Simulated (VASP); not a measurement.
# Y (an interface model) in VASP: further runs

The runs below take Y (an interface model) through relaxation of cell and atoms, single point, with LDA.

Everything below comes from runs of VASP 6.6.1. Logs are shortened: lines on timing, memory, paths and dates and some standing lists are left out, and cuts for length are marked.

### Step 1. Starting point

The cell holds a interface, 12 atoms: a = 3.534 Å, b = 3.534 Å, c = 33.098 Å, α = 90.00°, β = 90.00°, γ = 120.00°.

The cell was built by a generator and needn't be a form met in nature.

### Step 2. Relaxation of cell and atoms, LDA

File INCAR:

```
SYSTEM = Y
ALGO = Normal ; EDIFF = 1E-7
EDIFFG = -0.01 ; ENCUT = 520
IBRION = 2 ; ISIF = 3
ISMEAR = 1 ; KPAR = 4
LASPH = .True. ; LATTICE_CONSTRAINTS = .FALSE. .FALSE. .TRUE.
LCHARG = .False. ; LREAL = .False.
LWAVE = .False. ; NELM = 120
NSW = 90 ; PREC = Accurate
SIGMA = 0.1
```

File KPOINTS:

```
k-points
0
Gamma
  15 15 3
  0 0 0
```

File POSCAR:

```
Y
1.0
    3.5335552300      0.0000000000      0.0000000000
   -1.7667776200      3.0601486400      0.0000000000
    0.0000000000      0.0000000000     33.0976340100
Y
12
Direct
    0.0000000000      0.0000000000      0.0000000000
    0.3333330000      0.6666670000      0.0833333300
    0.0000000000      0.0000000000      0.1666666700
    0.3333330000      0.6666670000      0.2500000000
    0.6666670000      0.3333330000      0.3333333300
    0.0000000000      0.0000000000      0.4166666700
    0.6666670000      0.3333330000      0.5000000000
    0.0000000000      0.0000000000      0.5833333300
    0.3333330000      0.6666670000      0.6666666700
    0.6666670000      0.3333330000      0.7500000000
    0.3333330000      0.6666670000      0.8333333300
    0.6666670000      0.3333330000      0.9166666700
```

Potentials or basis: VASP PAW LDA potentials, release 64 (Y_sv).

Launch:

```sh
$ cat potpaw_LDA.64/Y_sv/POTCAR > POTCAR
$ mpirun -np 4 vasp_std > vasp.out
```

OUTCAR:

```text
SYSTEM = Y
   EDIFF = 1E-7
   EDIFFG = -0.01
   ENCUT = 520
   IBRION = 2
   ISIF = 3
   ISMEAR = 1
   LASPH = .True.
   LREAL = .False.
   NELM = 120
   NSW = 90
   PREC = Accurate

 ion  position               nearest neighbor table
   1  0.000  0.000  0.000-   2 3.43  12 3.43  12 3.43   2 3.43  12 3.43   2 3.43
   2  0.333  0.667  0.083-   1 3.43   3 3.43   1 3.43   1 3.43   3 3.43   3 3.43
   3  0.000  0.000  0.167-   4 3.43   2 3.43   4 3.43   4 3.43   2 3.43   2 3.43
   4  0.333  0.667  0.250-   5 3.43   3 3.43   5 3.43   3 3.43   3 3.43   5 3.43
   5  0.667  0.333  0.333-   4 3.43   4 3.43   6 3.43   6 3.43   6 3.43   4 3.43
   6  0.000  0.000  0.417-   7 3.43   5 3.43   7 3.43   7 3.43   5 3.43   5 3.43
   7  0.667  0.333  0.500-   6 3.43   8 3.43   6 3.43   8 3.43   6 3.43   8 3.43
   8  0.000  0.000  0.583-   7 3.43   9 3.43   7 3.43   7 3.43   9 3.43   9 3.43
   9  0.333  0.667  0.667-  10 3.43  10 3.43   8 3.43   8 3.43   8 3.43  10 3.43
  10  0.667  0.333  0.750-   9 3.43  11 3.43   9 3.43  11 3.43   9 3.43  11 3.43
  11  0.333  0.667  0.833-  10 3.43  10 3.43  12 3.43  12 3.43  10 3.43  12 3.43
  12  0.667  0.333  0.917-   1 3.43  11 3.43  11 3.43   1 3.43   1 3.43  11 3.43

  LATTYP: Found a hexagonal cell.
 ALAT       =     3.5335552300
 C/A-ratio  =     9.3666666730

  Lattice vectors:

 A1 = (   3.5335552300,   0.0000000000,   0.0000000000)
 A2 = (  -1.7667776200,   3.0601486400,   0.0000000000)
 A3 = (   0.0000000000,   0.0000000000,  33.0976340100)

Analysis of symmetry for initial positions (statically):
=====================================================================
 Subroutine PRICEL returns following result:

  LATTYP: Found a trigonal (rhomboedric) cell.
 ALAT       =    11.2195832335
 COS(alpha) =     0.9504047191

  Lattice vectors:

 A1 = (  -0.0000017701,   2.0401001134, -11.0325445597)
 A2 = (   1.7667758499,  -1.0200485266, -11.0325445597)
 A3 = (  -1.7667740798,  -1.0200515868, -11.0325448907)

   3 primitive cells build up your supercell.

 Routine SETGRP: Setting up the symmetry group for a
 hexagonal supercell.

 Subroutine GETGRP returns: Found 12 space group operations
 (whereof  6 operations were pure point group operations)
 out of a pool of 24 trial point group operations.

The static configuration has the point symmetry C_3v.
 The point group associated with its full space group is D_3d.

Analysis of symmetry for dynamics (positions and initial velocities):
=====================================================================
 Subroutine PRICEL returns following result:

  LATTYP: Found a trigonal (rhomboedric) cell.
 ALAT       =    11.2195832335
 COS(alpha) =     0.9504047191

  Lattice vectors:

 A1 = (  -0.0000017701,   2.0401001134, -11.0325445597)
 A2 = (   1.7667758499,  -1.0200485266, -11.0325445597)
 A3 = (  -1.7667740798,  -1.0200515868, -11.0325448907)

   3 primitive cells build up your supercell.

 Routine SETGRP: Setting up the symmetry group for a
 hexagonal supercell.

 Subroutine GETGRP returns: Found 12 space group operations
 (whereof  6 operations were pure point group operations)
 out of a pool of 24 trial point group operations.

The dynamic configuration has the point symmetry C_3v.
 The point group associated with its full space group is D_3d.

 Subroutine INISYM returns: Found 12 space group operations
 (whereof  6 operations are pure point group operations),
 and found     3 'primitive' translations

----------------------------------------------------------------------------------------

                                     Primitive cell

  volume of cell :     119.2970

  direct lattice vectors                    reciprocal lattice vectors
    -0.000001770  2.040100113-11.032544560    -0.000000280  0.326781350 -0.030213640
     1.766775850 -1.020048527-11.032544560     0.283001664 -0.163390427 -0.030213640
    -1.766774080 -1.020051587-11.032544891    -0.283001375 -0.163390918 -0.030213640

  length of vectors
    11.219583234 11.219582673 11.219582998     0.328175129  0.328175620  0.328175616

  position of ions in fractional coordinates (direct lattice)
     0.000000000  0.000000000  0.000000000
     0.583333330  0.583333330  0.583333330
     0.833333330  0.833333330  0.833333330
     0.416666670  0.416666670  0.416666670

  ion indices of the primitive-cell ions
   primitive index   ion index
                 1           1
[... 31 lines left out ...]
            Coordinates               Weight
  0.000000  0.000000  0.000000      1.000000
  0.066667  0.000000  0.000000      6.000000
  0.133333  0.000000  0.000000      6.000000
  0.200000  0.000000  0.000000      6.000000
  0.266667  0.000000  0.000000      6.000000
  0.333333  0.000000  0.000000      6.000000
[... 16 lines left out ...]
  0.333333  0.200000  0.000000     12.000000
  0.400000  0.200000  0.000000      6.000000
 [... further k-points ...]
   k-points           NKPTS =     73   k-points in BZ     NKDIM =     73   number of bands    NBANDS=     79
   number of dos      NEDOS =    301   number of ions     NIONS =     12
   total plane-waves  NPLWV = 196000
   dimension x,y,z NGX =    28 NGY =   28 NGZ =  250
   dimension x,y,z NGXF=    56 NGYF=   56 NGZF=  500
   ions per type =              12
   NGX,Y,Z   is equivalent  to a cutoff of  13.17, 13.17, 12.56 a.u.
   NGXF,Y,Z  is equivalent  to a cutoff of  26.35, 26.35, 25.11 a.u.
 SYSTEM =  Y
   PREC   = accura    normal or accurate (medium, high low for compatibility)
   ISTART =      0    job   : 0-new  1-cont  2-samecut
   ICHARG =      2    charge: 1-file 2-atom 10-const
   ISPIN  =      1    spin polarized calculation?
   LNONCOLLINEAR =      F non collinear calculations
   LSORBIT =      F    spin-orbit coupling
   LASPH  =      T    aspherical Exc in radial PAW
   ENCUT  =  520.0 eV  38.22 Ry    6.18 a.u.   6.57  6.57 61.54*2*pi/ulx,y,z
   NELM   =    120;   NELMIN=  2; NELMDL= -5     # of ELM steps
   EDIFF  = 0.1E-06   stopping-criterion for ELM
   LREAL  =      F    real-space projection
   EDIFFG = -.1E-01   stopping-criterion for IOM
   NSW    =     90    number of steps for IOM
   IBRION =      2    ionic relax: 0-MD 1-quasi-New 2-CG
   NFREE  =      1    steps in history (QN), initial steepest desc. (CG)
   ISIF   =      3    stress and relaxation
   ISYM   =      2    0-nonsym 1-usesym 2-fastsym
   POTIM  = 0.5000    time-step for ionic-motion
   TEBEG  =    0.0;   TEEND  =   0.0 temperature during run
   PSTRESS=    0.0 pullay stress
   NELECT =     132.0000    total number of electrons
   NUPDOWN=      -1.0000    fix difference up-down
   EMIN   =  10.00;   EMAX   =-10.00  energy-range for DOS
   EFERMI =   0.00;   METHOD = LEGACY
   ISMEAR =     1;   SIGMA  =   0.10  broadening in eV -4-tet -1-fermi 0-gaus
   EFERMI_NEDOS =   21; number of points for ismear=-14 and -15
   IALGO  =     38    algorithm
   IMIX   =      4    mixing-type and parameters
     AMIX     =   0.40;   BMIX     =  1.00
     AMIX_MAG =   1.60;   BMIX_MAG =  1.00
  volume/ion in A,a.u.               =      29.82       201.26
  Fermi-wavevector in a.u.,A,eV,Ry     =   1.174039  2.218611 18.753815  1.378367
  Thomas-Fermi vector in A             =   2.310442
   LORBIT       =      0    0 simple, 1 ext, 2 COOP (PROOUT), +10 PAW based schemes
   GGA     = CA    functional components
   LHFCALC =     F    Hartree Fock is set to
   AEXX    =    0.0000 exact exchange contribution
   IVDW    =     0    specifies the selected vdW correction
   LEPSILON=     F    determine dielectric tensor
   LRPA    =     F    only Hartree local field effects (RPA)
 conjugate gradient relaxation of ions
 non-spin polarized calculation
 Methfessel and Paxton  Order N= 1 SIGMA  =   0.10
  energy-cutoff  :      520.00
  volume of cell :      357.89
 maximum number of plane-waves:      9759
 NGX is ok and might be reduce to    28
   NGX = 13   NGY = 13   NGZ =123

--------------------------------------- Ionic step        1  -------------------------------------------

 number of electron     132.0000001 magnetization

 Free energy of the ion-electron system (eV)
  ---------------------------------------------------
  ext. energy  EPLUGINS =         0.00000000
  ---------------------------------------------------
  free energy    TOTEN  =       -83.33650639 eV

  energy without entropy =      -83.33550104  energy(sigma->0) =      -83.33617127

 E-fermi :   3.3298     XC(G=0): -10.0222

 val. band max:        3.3285866813   @ k =   0.3333   0.2000   0.3333
 cond. band min:       3.3298661622   @ k =   0.2000   0.1333   0.3333
 fundamental gap:      0.0012794809
 Fermi energy:         3.3298295412

 k-point     1 :       0.0000    0.0000    0.0000
  band No.  band energies     occupation
      1     -38.9091      2.00000
      2     -38.9019      2.00000
      3     -38.9019      2.00000
      4     -38.8791      2.00000
      5     -38.8791      2.00000
      6     -38.8514      2.00000
[... 1933 lines left out ...]
     77       4.1776     -0.00000
     78       4.1777     -0.00000

 [... further k-points ...]

 [bands above 78 left out]

------------------------ aborting loop because EDIFF is reached ----------------------------------------

  FORCE on cell =-STRESS in cart. coord.  units (eV):
  Direction    XX          YY          ZZ          XY          YZ          ZX
  --------------------------------------------------------------------------------------
  -------------------------------------------------------------------------------------
  Total       -2.3448515     -2.3448515      1.4221752      0.0000000      0.0000000      0.0000000
  in kB      -10.4972265    -10.4972268      6.3666696      0.0000000      0.0000000      0.0000000
  external PRESSURE =      -4.8759279 kB  Pullay stress =       0.0000000 kB
[... 263 lines left out ...]
--------------------------------------- Ionic step        7  -------------------------------------------

 number of electron     132.0000001 magnetization

 Free energy of the ion-electron system (eV)
  ---------------------------------------------------
  ext. energy  EPLUGINS =         0.00000000
  ---------------------------------------------------
  free energy    TOTEN  =       -83.34380743 eV

  energy without entropy =      -83.34293614  energy(sigma->0) =      -83.34351700

 E-fermi :   3.2958     XC(G=0):  -9.9939

 val. band max:        3.2939521802   @ k =   0.1333   0.1333   0.3333
 cond. band min:       3.3010007894   @ k =   0.4000   0.0667   0.0000
 fundamental gap:      0.0070486092
 Fermi energy:         3.2958165105

 k-point     1 :       0.0000    0.0000    0.0000
  band No.  band energies     occupation
      1     -38.9617      2.00000
      2     -38.9563      2.00000
      3     -38.9563      2.00000
      4     -38.9285      2.00000
      5     -38.9285      2.00000
      6     -38.9069      2.00000
[... 1933 lines left out ...]
     77       4.1270     -0.00000
     78       4.1270     -0.00000

 [... further k-points ...]

 [bands above 78 left out]

------------------------ aborting loop because EDIFF is reached ----------------------------------------

  FORCE on cell =-STRESS in cart. coord.  units (eV):
  Direction    XX          YY          ZZ          XY          YZ          ZX
  --------------------------------------------------------------------------------------
  -------------------------------------------------------------------------------------
  Total       -2.6981439     -2.6981440     -0.0030035      0.0000000     -0.0000000      0.0000000
  in kB      -11.9942384    -11.9942387     -0.0133516      0.0000000     -0.0000000      0.0000000
  external PRESSURE =      -8.0006096 kB  Pullay stress =       0.0000000 kB
[... 27 lines left out ...]
  FREE ENERGIE OF THE ION-ELECTRON SYSTEM (eV)
  ---------------------------------------------------
  free  energy   TOTEN  =       -83.3438074314 eV

  energy  without entropy=      -83.3429361352  energy(sigma->0) =      -83.34351700

 reached required accuracy - stopping structural energy minimisation
```

Wall time 90 min (4 MPI ranks of Intel Xeon Platinum 8375C at 2.90GHz (Ice Lake), shared host); peak memory 1.3 GiB.

Results:

```
Free energy                            : -83.3438 eV
Relaxed volume                         : 30.03 Å³/atom
Relaxed cell                           : a = 3.534 Å, b = 3.534 Å, c = 33.331 Å, α = 90.00°, β = 90.00°, γ = 120.00°
Space group after relaxing (to 0.05 Å) : R-3m (No. 166)
Energy gained by relaxing              : 0.6 meV/atom
Ionic steps                            : 7
Pressure after relaxing                : -0.8 GPa
Largest force after relaxing           : 0.006 eV/Å
Band gap on the k mesh                 : none (metal or under the smearing width)
```

Forces on the atoms (eV/Å):
```
Y    0.000  0.000  0.006
Y    0.000  0.000 -0.002
Y    0.000  0.000  0.002
Y    0.000  0.000 -0.006
Y    0.000  0.000  0.006
Y    0.000  0.000 -0.002
Y    0.000  0.000  0.002
Y    0.000  0.000 -0.006
Y    0.000  0.000  0.006
Y    0.000  0.000 -0.002
Y    0.000  0.000  0.002
Y    0.000  0.000 -0.006
```

The path:
| step | energy change (eV) | largest force (eV/Å) | pressure (GPa) | volume (Å³) |
| --- | --- | --- | --- | --- |
| 1 | 0.0000 | 0.0651 | -0.49 | 357.89 |
| 2 | -0.0059 | 0.0451 | -0.75 | 359.94 |
| 3 | -0.0063 | 0.0386 | -0.83 | 360.62 |
| 4 | -0.0068 | 0.0266 | -0.82 | 360.55 |
| 5 | -0.0073 | 0.0105 | -0.79 | 360.36 |
| 6 | -0.0073 | 0.0103 | -0.79 | 360.36 |
| 7 | -0.0073 | 0.0057 | -0.80 | 360.42 |

Final structure:
```
CELL_PARAMETERS angstrom
3.53356 0.00000 0.00000
-1.76678 3.06015 0.00000
0.00000 0.00000 33.33102
ATOMIC_POSITIONS crystal
Y 0.00000 0.00000 0.00009
Y 0.33333 0.66667 0.08368
Y 0.00000 0.00000 0.16632
Y 0.33333 0.66667 0.24991
Y 0.66667 0.33333 0.33343
Y 0.00000 0.00000 0.41701
Y 0.66667 0.33333 0.49965
Y 0.00000 0.00000 0.58324
Y 0.33333 0.66667 0.66676
Y 0.66667 0.33333 0.75035
Y 0.33333 0.66667 0.83299
Y 0.66667 0.33333 0.91657
```

### Step 3. Single point, LDA

This run uses another cell than the first one, of 30.03 Å³/atom, 1.007 times its volume.

File INCAR:

```
PREC     = Accurate       # precision mode
ENCUT    = 520            # plane-wave cutoff, eV
EDIFF    = 1E-7           # SCF threshold, eV
ISMEAR   = 1              # smearing method
SIGMA    = 0.1            # smearing width, eV
LREAL    = F              # projectors in reciprocal space
LASPH    = T              # aspherical terms in the spheres
NELM     = 100            # most SCF steps
ALGO     = Normal         # electronic algorithm
ISIF     = 2              # what is computed and relaxed
LWAVE    = F              # write WAVECAR
LCHARG   = F              # write CHGCAR
NBANDS   = 78             # bands
KPAR     = 4
```

File KPOINTS:

```
regular mesh
0
Gamma
  15 15 3
```

File POSCAR:

```
Y                                       
1.0
    3.5335552300      0.0000000000      0.0000000000
   -1.7667776200      3.0601486400      0.0000000000
    0.0000000000      0.0000000000     33.3310206487
  Y             
    12
Direct
     0.0000000000000000    1.0000000000000000    0.0000923144951391
     0.3333330000000032    0.6666669999999968    0.0836786404229693
     1.0000000000000000    1.0000000000000000    0.1663213595770308
     0.3333330000000032    0.6666669999999968    0.2499076855048609
     0.6666669999999968    0.3333330000000032    0.3334256444951412
     0.0000000000000000    0.0000000000000000    0.4170119804229651
     0.6666669999999968    0.3333330000000032    0.4996546895770329
     0.0000000000000000    0.0000000000000000    0.5832410155048632
     0.3333330000000032    0.6666669999999968    0.6667589844951368
     0.6666669999999968    0.3333330000000032    0.7503453104229671
     0.3333330000000032    0.6666669999999968    0.8329880195770349
     0.6666669999999968    0.3333330000000032    0.9165743555048590
```

Potentials or basis: VASP PAW LDA potentials, release 64 (Y_sv).

Launch:

```sh
$ cat potpaw_LDA.64/Y_sv/POTCAR > POTCAR
$ mpirun -np 4 vasp_std > vasp.out
```

Run time: 22 min. Hardware: 4 MPI ranks of Intel Xeon Platinum 8375C at 2.90GHz (Ice Lake), shared host; peak memory 1.3 GiB.

It converged, with:

```yaml
Free_energy: -83.3440 eV
Pressure: -0.8 GPa
Largest_force: 0.006 eV/Å
Band_gap_on_the_k_mesh: none (metal or under the smearing width)
```

Forces on the atoms (eV/Å):
```
Y    0.000  0.000  0.006
Y    0.000  0.000 -0.002
Y    0.000  0.000  0.002
Y    0.000  0.000 -0.006
Y    0.000  0.000  0.006
Y    0.000  0.000 -0.002
Y    0.000  0.000  0.002
Y    0.000  0.000 -0.006
Y    0.000  0.000  0.006
Y    0.000  0.000 -0.002
Y    0.000  0.000  0.002
Y    0.000  0.000 -0.006
```

Stress tensor (GPa, compression positive):
```
-1.20  0.00  0.00
 0.00 -1.20  0.00
 0.00  0.00  0.00
```

Levels at points of the mesh, in eV from the Fermi level:
| k point | band 63 | band 64 | band 65 | band 66 | band 67 | band 68 | band 69 | band 70 |
| --- | --- | --- | --- | --- | --- | --- | --- | --- |
| (0.00, 0.00, 0.00) | 0.89 | 0.94 | 1.01 | 1.01 | 1.24 | 1.40 | 1.40 | 1.57 |
